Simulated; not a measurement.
Below is a relaxed structure of Be2B3. The cell was found from a structure generator's guess, not taken from experiment.

The calculation used DFT PBE, scalar-relativistic, plane waves, PAW. Cutoff 420 eV, Γ-centred mesh, Gaussian smearing, no spin polarisation.

```
Be B
1.0
     3.56521    0.00000    0.00000
    -1.78261    3.08757    0.00000
     0.00000    0.00000    4.20017
Be B
2 3
Direct
  0.00000 0.00000 0.00000
  0.00000 0.00000 0.50000
  0.50000 0.00000 0.50000
  0.00000 0.50000 0.50000
  0.50000 0.50000 0.50000
```

Energies over the elements count from the elements' standard structures at the same level, with no fitted energy shifts.

Problem. Find its symmetry and describe it.

Solution. P6/mmm (No. 191). Conventional cell: a = 3.565 Å, c = 4.200 Å. Around Be on its first site lie 2 Be at 2.10 Å; Be on its second site has 6 B at 1.78 Å and 2 Be at 2.10 Å; B has 2 Be at 1.78 Å and 4 B at 1.78 Å.

Problem. How far does it lie from the elements in energy?

Solution. +0.87 eV/atom. A positive value: parting into the elements would lower its energy.

Problem. Is it a metal?

Solution. Yes, bands cross the Fermi level on the 12×12×10 mesh.

The last run used a 12×12×10 mesh (in the run's order of axes) for its 5-atom cell and Gaussian smearing of 0.10 eV. The cell is a metal run without spin; a magnetic state may lie lower. A structure relaxed within its symmetry needn't be a true minimum. Another cell of Be2B3 relaxed alike, in Pmm2, lies 0.57 eV/atom lower, so this cell isn't the stable form at this level.

Wall time of the runs, where recorded: PBE single point (5 atoms), 1.3 s; PBE cell relaxation (3 runs, 5 to 10 atoms), 14 s to 5.6 min each. They ran on one thread of Arm Neoverse N1. Launch command: `dft run input.yaml --threads 1 --pin off --max-ram 2560MiB --backend cpu --events-out ev --progress --plain --runs-dir out`. This isn't a like-for-like benchmark. The hosts were shared with other jobs. The program was a development build.
